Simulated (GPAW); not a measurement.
# GaF (F-43m) in GPAW: settings compared

One crystal, GaF, is run at these levels: PBE, LDA, PBEsol; tasks: band structure.

All numbers are computed with GPAW 26.7.0; they aren't measurements. Logs are shortened: lines on timing, memory, paths and dates and some standing lists are left out, and cuts for length are marked. The log counts tension as positive stress, the text compression.

## (1) Starting point

Symmetry: F-43m, No. 216, cubic system. The conventional cell has a = 5.154 Å, b = 5.154 Å, c = 5.154 Å, α = 90.00°, β = 90.00°, γ = 90.00°. Around Ga (site symmetry -43m) lie 4 F at 2.23 Å. Around F (site symmetry -43m) lie 4 Ga at 2.23 Å.

The cell was built by a generator and needn't be a form met in nature.

## (2) Band structure, PBE

File run.py:

```python
from ase.dft.bandgap import bandgap
from ase.io import read, write
from ase.units import GPa
from gpaw import GPAW, PW

atoms = read('GaF.xyz')

calc = GPAW(mode=PW(800),
            xc='PBE',
            kpts={'size': (9, 9, 9), 'gamma': True},
            occupations={'name': 'fermi-dirac', 'width': 0.05},
            nbands=13,
            convergence={'density': 1e-05, 'energy': 1e-05},
            maxiter=150,
            txt='gpaw.txt')
atoms.calc = calc
energy = atoms.get_potential_energy()
forces = atoms.get_forces()
stress = atoms.get_stress()
calc.write('gs.gpw')
write('result.traj', atoms)
print(f'Energy: {energy:.6f} eV')
print('Forces (eV/A):')
print(forces.round(4))
print('Stress (GPa):', (stress / GPa).round(3))
print('Fermi level:', round(calc.get_fermi_level(), 4), 'eV')
print(f'Gap: {bandgap(calc)[0]:.4f} eV, direct: {bandgap(calc, direct=True)[0]:.4f} eV')

path = atoms.cell.bandpath('GXWKGLUWLK,UX', npoints=100, eps=1e-4)
bs_calc = calc.fixed_density(kpts=path, symmetry='off', nbands=22,
                             convergence={'bands': 'CBM+6.0', 'eigenstates': 1e-6}, txt='bands.txt')
bs = bs_calc.band_structure()
bs.write('bs.json')
print(f'Gap on the path: {bandgap(bs_calc)[0]:.4f} eV')
```

File GaF.xyz:

```xyz
2
Lattice="0.0000000000 2.5769602800 2.5769602800 2.5769602800 0.0000000000 2.5769602800 2.5769602800 2.5769602800 0.0000000000" Properties=species:S:1:pos:R:3 pbc="T T T"
Ga     1.2884801400      1.2884801400      1.2884801400
F      0.0000000000      0.0000000000      0.0000000000
```

Potentials or basis: GPAW PAW data sets (gpaw-data 1.2.1), pw.

Command:

```
$ OMP_NUM_THREADS=1 python run.py
```

gpaw.txt:

```text
__  _  _
 | _ |_)|_||  |
 |__||  | ||/\| - 26.7.0

Input parameters:
  mode=PW(ecut=800.0),
  convergence={'density': 1e-05, 'energy': 1e-05},
  kpts=MonkhorstPack(size=(9, 9, 9), gamma=True),
  maxiter=150,
  nbands=13,
  occupations=Occupations(name='fermi-dirac', width=0.05),
  xc=XC(name='PBE')

Diagonalizing LCAO Hamiltonian
Converting LCAO to pw mode

           Ga

       F

Atoms  # Å, Bohr magnetons
|   | symbol |        x |        y |        z |    initial magnetic moments |
|---|--------|----------|----------|----------|-----------------------------|
| 0 |     Ga | 1.288480 | 1.288480 | 1.288480 | ( 0.0000,  0.0000,  0.0000) |
| 1 |      F | 0.000000 | 0.000000 | 0.000000 | ( 0.0000,  0.0000,  0.0000) |

Unit cell  # Å
| periodic |        x |        y |        z |  lengths |    angles |
|----------|----------|----------|----------|----------|-----------|
|      yes | 0.000000 | 2.576960 | 2.576960 | 3.644372 | 60.000000 |
|      yes | 2.576960 | 0.000000 | 2.576960 | 3.644372 | 60.000000 |
|      yes | 2.576960 | 2.576960 | 0.000000 | 3.644372 | 60.000000 |

Number of symmetries: 24
Symmetry operations  # r_c * U_cc + t_c -> r_c
|    | kind |            matrix            |
|----|------|------------------------------|
|  0 |  E   |  1, 0, 0,  0, 1, 0,  0, 0, 1 |
|  1 |  σ   |  1, 0, 0,  0, 0, 1,  0, 1, 0 |
|  2 |  σ   |  1, 0,-1,  0, 1,-1,  0, 0,-1 |
|  3 |  C3  |  1, 0,-1,  0, 0,-1,  0, 1,-1 |
|  4 |  C3  |  1,-1, 0,  0,-1, 1,  0,-1, 0 |
|  5 |  σ   |  1,-1, 0,  0,-1, 0,  0,-1, 1 |
|  6 |  σ   |  0, 1, 0,  1, 0, 0,  0, 0, 1 |
|  7 |  C3  |  0, 1, 0,  0, 0, 1,  1, 0, 0 |
|  8 |  C2  |  0, 1,-1,  1, 0,-1,  0, 0,-1 |
|  9 |  S4  |  0, 1,-1,  0, 0,-1,  1, 0,-1 |
| 10 |  C3  |  0, 0, 1,  1, 0, 0,  0, 1, 0 |
| 11 |  σ   |  0, 0, 1,  0, 1, 0,  1, 0, 0 |
| 12 |  S4  |  0, 0,-1,  1, 0,-1,  0, 1,-1 |
| 13 |  C3  |  0, 0,-1,  0, 1,-1,  1, 0,-1 |
| 14 |  S4  |  0,-1, 1,  1,-1, 0,  0,-1, 0 |
| 15 |  C2  |  0,-1, 1,  0,-1, 0,  1,-1, 0 |
| 16 |  C3  |  0,-1, 0,  1,-1, 0,  0,-1, 1 |
| 17 |  S4  |  0,-1, 0,  0,-1, 1,  1,-1, 0 |
| 18 |  S4  | -1, 1, 0, -1, 0, 1, -1, 0, 0 |
| 19 |  C3  | -1, 1, 0, -1, 0, 0, -1, 0, 1 |
| 20 |  C3  | -1, 0, 1, -1, 1, 0, -1, 0, 0 |
| 21 |  S4  | -1, 0, 1, -1, 0, 0, -1, 1, 0 |
| 22 |  σ   | -1, 0, 0, -1, 1, 0, -1, 0, 1 |
| 23 |  C2  | -1, 0, 0, -1, 0, 1, -1, 1, 0 |

BZ-sampling:
  Number of BZ points: 729
  Number of IBZ points: 35

  Monkhorst-Pack size: [9, 9, 9]
  Monkhorst-Pack shift: [0, 0, 0]

K-points  # in reciprocal-cell coordinates
|     |                                coordinates |     weight |
|-----|--------------------------------------------|------------|
|   0 | (  0.00000000,   0.00000000,   0.00000000) | 0.00137174 |
|   1 | (  0.11111111,   0.11111111,   0.00000000) | 0.00823045 |
|   2 | (  0.11111111,   0.11111111,   0.11111111) | 0.01097394 |
|   3 | (  0.22222222,   0.11111111,   0.11111111) | 0.01646091 |
|   4 | (  0.22222222,   0.22222222,   0.00000000) | 0.00823045 |
|   5 | (  0.22222222,   0.22222222,   0.11111111) | 0.03292181 |
|   6 | (  0.22222222,   0.22222222,   0.22222222) | 0.01097394 |
|   7 | (  0.33333333,   0.22222222,   0.11111111) | 0.03292181 |
|   8 | (  0.33333333,   0.22222222,   0.22222222) | 0.03292181 |
|   9 | (  0.33333333,   0.33333333,  -0.33333333) | 0.01646091 |
| ... |                                            |            |
|  34 | (  0.44444444,   0.44444444,   0.44444444) | 0.01097394 |

Plane wave coefficients: 1807
Cutoff: 800.0 eV

Spin-components: 1 (collinear spins)
Bands:           13
Projectors:      10
Spin-degeneracy: 2
Datatype:        complex128

Parallelization:
  kpt:    1
  domain: 1
  band:   1

Density:
  Valence electrons: 10.0
  Components: 1
  Grid points: [24 24 24]
  Charge: 0.0  # |e|

Potential:
  Grid points: [24 24 24]

species:
  Ga:
    name:    Gallium
    Z:       31.0
    valence: 3
    core:    28
    charge:  0.0  # [|e|]
    compensation charges:
      type: gauss
      rc: 0.37  # [Å]
      lmax: 2
    cutoffs:
      filter: 2.06  # [Å]
      core: 4.17  # [Å]
    projectors
    | kind |    occ | energy [eV] | rcut [Å] |
    |------|--------|-------------|----------|
    |   4s |  2.000 |      -8.945 |    1.164 |
    |   4p |  1.000 |      -2.580 |    1.164 |
    |    s |        |      18.266 |    1.164 |
    |    p |        |      24.631 |    1.164 |
    |    d |        |       0.000 |    1.164 |

    Using partial waves for Ga as LCAO basis

  F:
    name:    Fluorine
    Z:       9.0
    valence: 7
    core:    2
    charge:  0.0  # [|e|]
    compensation charges:
      type: gauss
      rc: 0.20  # [Å]
      lmax: 2
    cutoffs:
      filter: 1.14  # [Å]
      core: 0.74  # [Å]
    projectors
    | kind |    occ | energy [eV] | rcut [Å] |
    |------|--------|-------------|----------|
    |   2s |  2.000 |     -29.898 |    0.635 |
    |   2p |  5.000 |     -11.110 |    0.635 |
    |    s |        |      -2.687 |    0.635 |
    |    p |        |      16.102 |    0.635 |
    |    d |        |       0.000 |    0.635 |

    Using partial waves for F as LCAO basis

Reference energy: -55598.752314  # eV

eigensolver:
  PPCG
  Converge bands: occupied
  niter=2

density mixing:
  MSR1-Mixer
  Pratt-step length: 0.05
  Maximum mixing coefficient: 0.75
  Old densities: 10
  SVD Regularization: 0.005
  Good broyden scale: 1.0
  Trust region scale: 1.0
  Backstep threshold: 4.0
  History deletion threshold: 6.0
  Fourier metric: weight=20.0, sigma=0.015

occupation numbers:
  Fermi-Dirac:
    width: 0.0500  # eV

poisson solver:
  ecut: 6400.0  # eV

xc functional:
  name: PBE with 2 nearest neighbor stencil

convergence criteria:
[... 6 lines left out ...]
|iter     | |      energy | eigst |  dens |
|---------|-|-------------|-------|-------|
|iter:   1| |   -7.844926 | -0.49 |       |
|iter:   2| |   -7.654406 | -1.93 | -0.99 |
|iter:   3| |   -7.171709 | -0.78 | -1.05 |
|iter:   4| |   -7.165593 | -3.27 | -1.57 |
|iter:   5| |   -7.163565 | -3.56 | -1.81 |
|iter:   6| |   -7.163582 | -5.68 | -2.84 |
|iter:   7| |   -7.163600c| -5.74 | -3.17 |
|iter:   8| |   -7.163600c| -7.80c| -4.12 |
|iter:   9| |   -7.163600c| -7.57c| -4.73 |
|iter:  10| |   -7.163600c| -8.71c| -5.41c|

Converged in 10 steps
Energy contributions relative to reference atoms: (reference = -55598.752314)

Energy contributions:
  Kinetic:          21.390527
  Coulomb:         -19.479719
  Zero:              0.094782
  External:          0.000000
  Xc:               -9.169189
  Entropy:          -0.000003
  Spinorbit:         0.000000
  ----------------------------
  Free energy:      -7.163602
  Extrapolated:     -7.163600

dipole moment: (-18.794249, -18.794249, -18.794249)  # |e|*Ang

Fermi level: 4.294
Eigenvalues  # (at kpt = [0.000, 0.000, 0.000])
| band index |      eig [eV] | occ [0-2] |
|------------|---------------|-----------|
|          0 |       -20.677 |     2.000 |
|          1 |        -1.847 |     2.000 |
|          2 |        -1.847 |     2.000 |
|          3 |        -1.847 |     2.000 |
|          4 |        -1.603 |     2.000 |
|          5 |        10.453 |     0.000 |
|          6 |        10.453 |     0.000 |
|          7 |        10.453 |     0.000 |
|          8 |        15.039 |     0.000 |
|          9 |        17.489 |     0.000 |
|         10 |        17.489 |     0.000 |
|         11 |        17.489 |     0.000 |
|         12 |        18.639 |     0.000 |

Gap: 0.974 eV
Transition (v -> c):
  (s=0, k=29, n=4, [0.44, 0.44, -0.11]) -> (s=0, k=29, n=5, [0.44, 0.44, -0.11])
No difference between direct/indirect transitions

Forces  # eV/Ang
|       x |        y |        z |
|---------|----------|----------|
| 0.00000 |  0.00000 |  0.00000 |  # Ga   0
| 0.00000 | -0.00000 | -0.00000 |  # F    1

Stress tensor  # eV/Ang^3
|         x |         y |         z |
|-----------|-----------|-----------|
| -0.080266 | -0.000000 |  0.000000 |
| -0.000000 | -0.080266 |  0.000000 |
|  0.000000 |  0.000000 | -0.080266 |

# Writing to gs.gpw (mode='')
```

Wall time 34 s (1 thread of Arm Neoverse V2, shared host); peak memory 0.27 GiB.

What came out:

| Property | Result |
| --- | --- |
| Free energy | -7.1636 eV |
| Pressure | 12.9 GPa |
| Band gap on the k mesh | 0.97 eV, direct |
| Band gap along the path | 0.75 eV, direct |

Levels at the corners of the path, in eV from the valence-band top:
```
point  band 2  band 3  band 4  band 5  band 6  band 7  band 8  band 9
    Γ   -5.65   -5.65   -5.65   -5.40    6.65    6.65    6.65   11.24
    X   -7.75   -6.27   -6.27    0.00    0.75    6.25    6.25    6.59
    W   -7.55   -6.55   -6.39   -0.01    2.10    4.02    4.95    9.91
    K   -7.61   -6.64   -6.13   -0.15    1.71    4.03    6.35    8.46
    Γ   -5.65   -5.65   -5.65   -5.40    6.65    6.65    6.65   11.24
    L   -7.94   -5.86   -5.86   -1.64    1.68    6.52    6.52   10.71
    U   -7.61   -6.64   -6.13   -0.15    1.71    4.03    6.35    8.46
    W   -7.55   -6.55   -6.39   -0.01    2.10    4.02    4.95    9.91
    L   -7.94   -5.86   -5.86   -1.64    1.68    6.52    6.52   10.71
    K   -7.61   -6.64   -6.13   -0.15    1.71    4.03    6.35    8.46
    U   -7.61   -6.64   -6.13   -0.15    1.71    4.03    6.35    8.46
    X   -7.75   -6.27   -6.27    0.00    0.75    6.25    6.25    6.59
```

Caveat: the mesh misses the band edges, which the band path finds closer together.

[end of part 1 of 3]
